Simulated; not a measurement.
## Structure relaxation of Rb₂Te

Level of theory: DFT PBE, scalar-relativistic, plane waves, PAW. Cutoff 420 eV, Γ-centred k mesh, Gaussian smearing, no spin polarisation in the final step.

This is the end of a relaxation of cell and atoms.

```yaml
crystal:
  lattice:
    - [7.02232, 0.00000, 0.00000]
    - [0.00000, 7.02232, 0.00000]
    - [0.00000, 0.00000, 6.51691]
  atoms:
    - { symbol: Rb, position: [0.50000, 0.23731, 0.00000] }
    - { symbol: Rb, position: [0.50000, 0.76269, 0.00000] }
    - { symbol: Rb, position: [0.23731, 0.50000, 0.50000] }
    - { symbol: Rb, position: [0.76269, 0.50000, 0.50000] }
    - { symbol: Te, position: [0.00000, 0.50000, 0.00000] }
    - { symbol: Te, position: [0.50000, 0.00000, 0.50000] }
```

The zero of energy is the elements' standard structures at the same level; no fitted shifts are applied.

What space group does it have?

P4_2/mmc (No. 131). Conventional cell: a = 7.022 Å, c = 6.517 Å. Rb is coordinated by 1 Rb at 3.33 Å, 2 Te at 3.66 Å, 1 Rb at 3.69 Å, 2 Te at 3.97 Å and 4 Rb at 4.17 Å; Te is coordinated by 4 Rb at 3.66 Å and 4 Rb at 3.97 Å.

What is its formation energy per atom?

-0.723 eV/atom.

Is it a metal?

No, the gap on the 4×4×4 mesh is 1.00 eV.

The final run used a 4×4×4 mesh on its 6-atom cell and 0.02 eV smearing. Spin–orbit coupling is left out. The cell came from a trial start, so Rb₂Te may not exist in this structure.

Cost: 3 runs of about 2.4 core-minutes in all, on Intel Xeon Platinum 8488C (Sapphire Rapids) (shared hosts).